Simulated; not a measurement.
**Two states of CrS2Cl**

```xyz
4
Lattice="3.5544 -0.0014 0.0150 -1.7784 3.0765 -0.0124 -1.7466 1.0142 7.3339" Properties=species:S:1:pos:R:3 pbc="T T T"
Cl   -1.7648    2.9978    3.6872
S     0.0191    2.1122    1.3363
Cr   -1.7440    2.9914    0.0839
S     0.0650    1.9332    6.1642
```

Single point with r2SCAN. Cutoff 500 eV, PAW datasets, 6×6×3 Γ-centred k mesh, gaussian filling (width 0.0274 eV).

State A: no moments (no spin polarisation). State B: Cl1 down, S2 down, Cr3 up, S4 down (collinear spin).

Question: Which state is lower, and how do they differ?

Answer: State B is lower by 362.5 meV an atom at zero smearing.

| state | free energy (meV/atom) | largest moment in a small sphere (μB) | net moment (μB/cell) | gap on mesh (eV) | pressure (GPa) | largest force (eV/Å) |
| --- | --- | --- | --- | --- | --- | --- |
| A | 362.3 | 0.00 | 0.00 | metal | -9.6 | 0.53 |
| B | 0.0 | 2.54 | 1.53 | metal | -3.9 | 0.54 |

Origin: a cell with some sites substituted, so it need not be a known compound. Caveats: semilocal functionals often miss the gap of such magnets; the k mesh is coarse if the cell is a metal; odd electron count without spin polarisation, so a magnetic state may lie lower.

Time and hardware: of two timed runs behind this (inputs of 4 atoms), the shorter took 73 s of wall time and the longer 1.9 min, on one thread (processor not recorded). The program was a development build.
